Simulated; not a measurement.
**ZnCdSe2: the cell at several levels of theory**

Aim: relax ZnCdSe2 as one 4-atom ordering (R3m) on the zincblende lattice with PBE and r2SCAN and see how far the functionals disagree on the cell. This is a trial cell built on a prototype, not taken from a measured structure, and it needn't be the compound's ground state.

The runs shown are made with an electronic-structure code. PAW datasets, plane waves, zero pressure. The calculation is spin-unpolarised, and the structure need not be a phase that has been made.

**1. Starting point**

This is the cell as the run starts from it, not yet at rest; its lengths are not the crystal's.

Space group R3m (No. 160), trigonal; a = 4.002 Å, c = 19.606 Å in the conventional setting, 22.66 Å³ an atom. Around Zn lie 4 Se at 2.45 Å; around Cd lie 4 Se at 2.45 Å; around Se lie 3 Zn at 2.45 Å and 1 Cd at 2.45 Å; around Se lie 3 Cd at 2.45 Å and 1 Zn at 2.45 Å.

As a file:

```cif
data_structure
_symmetry_space_group_name_H-M 'P 1'
_symmetry_Int_Tables_number 1
_cell_length_a 6.9319
_cell_length_b 6.9319
_cell_length_c 6.9319
_cell_angle_alpha 33.557
_cell_angle_beta 33.557
_cell_angle_gamma 33.557
_cell_volume 90.65
loop_
_atom_site_label
_atom_site_type_symbol
_atom_site_fract_x
_atom_site_fract_y
_atom_site_fract_z
_atom_site_occupancy
Zn1 Zn 0.00000 0.00000 0.00000 1
Cd1 Cd 0.50000 0.50000 0.50000 1
Se1 Se 0.37500 0.37500 0.37500 1
Se2 Se 0.87500 0.87500 0.87500 1
```

**2. Relaxing with PBE**

input.yaml reads:

```yaml
crystal:
  lattice:
    - [2.0010698205, 1.1553181996, 6.5354666667]
    - [-2.0010698205, 1.1553181996, 6.5354666667]
    - [0.0, -2.3106363991, 6.5354666667]
  atoms:
    - { symbol: Zn, position: [1.0, 0.0, 0.0] }
    - { symbol: Cd, position: [0.5, 0.5, 0.5] }
    - { symbol: Se, position: [0.375, 0.375, 0.375] }
    - { symbol: Se, position: [0.875, 0.875, 0.875] }
kpoints:
  mp_grid: { grid: [6, 6, 6] }
hamiltonian:
  xc: pbe
scf:
  occupations: { method: fermi_dirac, width: 0.02 }
relax:
  f_tol: 0.005
  cell: {}
```

The run is started by

```console
$ dft run input.yaml --threads 2 --pin off --max-ram 2211MiB --backend cpu --events-out ev --progress --plain --runs-dir out
```

The runs that follow: r2SCAN: cell and atoms.

**Question.** What will these runs give? Wanted: for each run, a; c; volume; space group; SCF geometries.

As calculated:

| level | a (Å) | c (Å) | volume (Å³/atom) | space group | SCF geometries |
| --- | --- | --- | --- | --- | --- |
| PBE | 4.209 | 20.781 | 26.572 | R3m | 8 |
| r2SCAN | 4.159 | 20.590 | 25.701 | R3m | 5 |

The first relaxation changed the volume by +17.2 % from the start. The volume runs from r2SCAN (least) to PBE (most), a spread of 3.4 %, or 1.1 % in length if all axes shared it alike.

Wall time of the runs with 4 atoms in the input: PBE relaxation, 34 s; r2SCAN relaxation, 75 s. They ran on 2 threads of Arm Neoverse V2. The times give a sense of scale, and aren't a controlled comparison. The hosts were shared, and the program was a development build.
